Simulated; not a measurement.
## Calculated electric field gradients for Ga2S3

The cell is a COD entry whose atoms were relaxed with PBE, the cell held.

Space group Cc (No. 9); a = 11.1070, b = 6.3950, c = 7.0210 Å, β = 121.17°.

```csv
site,Wyckoff,site symmetry,x,y,z
Ga1,4a,1,0.5415,0.9028,0.1242
Ga3,4a,1,0.2001,0.9322,0.1158
S5,4a,1,0.4923,0.5843,0.9804
S7,4a,1,0.3385,0.9012,0.5026
S9,4a,1,0.6770,0.0818,0.0098
```

One atom of each set is listed; the run and its k-mesh use a cell of 10 atoms with edges of 6.41, 6.41, 7.02 Å.

Level of theory: DFT, PBEsol, plane waves and PAW, scalar-relativistic, 420 eV cutoff, Γ-centred 8×8×7 k-points, Fermi–Dirac smearing 0.02 eV.

V_zz is the principal component of the electric field gradient with the largest magnitude, η = (V_xx − V_yy)/V_zz and C_Q = eQV_zz/h.

⁶⁹Ga: I = 3/2, Q = 171.0 mb; S-33: I = 3/2, Q = -69.40 mb. Nuclear quadrupole moments: year-2017 set (Pyykkö).

```json
{"site": "Ga1", "atoms": "2", "first shell": "4 S at 2.21–2.34 Å", "V_zz (10²¹ V/m²)": "-5.34", "η": "0.34", "C_Q (MHz)": "-22.1"}
{"site": "Ga3", "atoms": "2", "first shell": "4 S at 2.21–2.34 Å", "V_zz (10²¹ V/m²)": "-5.59", "η": "0.18", "C_Q (MHz)": "-23.1"}
{"site": "S5", "atoms": "2", "first shell": "2 Ga at 2.21 Å, angle 105°", "V_zz (10²¹ V/m²)": "-15.12", "η": "0.49", "C_Q (MHz)": "25.4"}
{"site": "S7", "atoms": "2", "first shell": "3 Ga at 2.32–2.34 Å", "V_zz (10²¹ V/m²)": "-9.22", "η": "0.11", "C_Q (MHz)": "15.5"}
{"site": "S9", "atoms": "2", "first shell": "3 Ga at 2.32–2.34 Å", "V_zz (10²¹ V/m²)": "-9.42", "η": "0.04", "C_Q (MHz)": "15.8"}
```

At Ga1 and Ga3 V_zz points along its shortest bond, to S (within 4°) in each case. At S7 and S9 V_zz stands upright on the plane through its three neighbours (within 2°) in each case. At S5 V_zz stands upright on the plane of its two bonds (within 1°).

The run took 49 s of wall time (3.1 min of CPU time) and 1.3 GiB at its peak, on 4 threads of Intel Xeon Platinum 8488C (Sapphire Rapids) (x86_64; 16 cores open to the job, memory cap 8.0 GiB, no GPU), a shared host with a load of 0.6 a core.
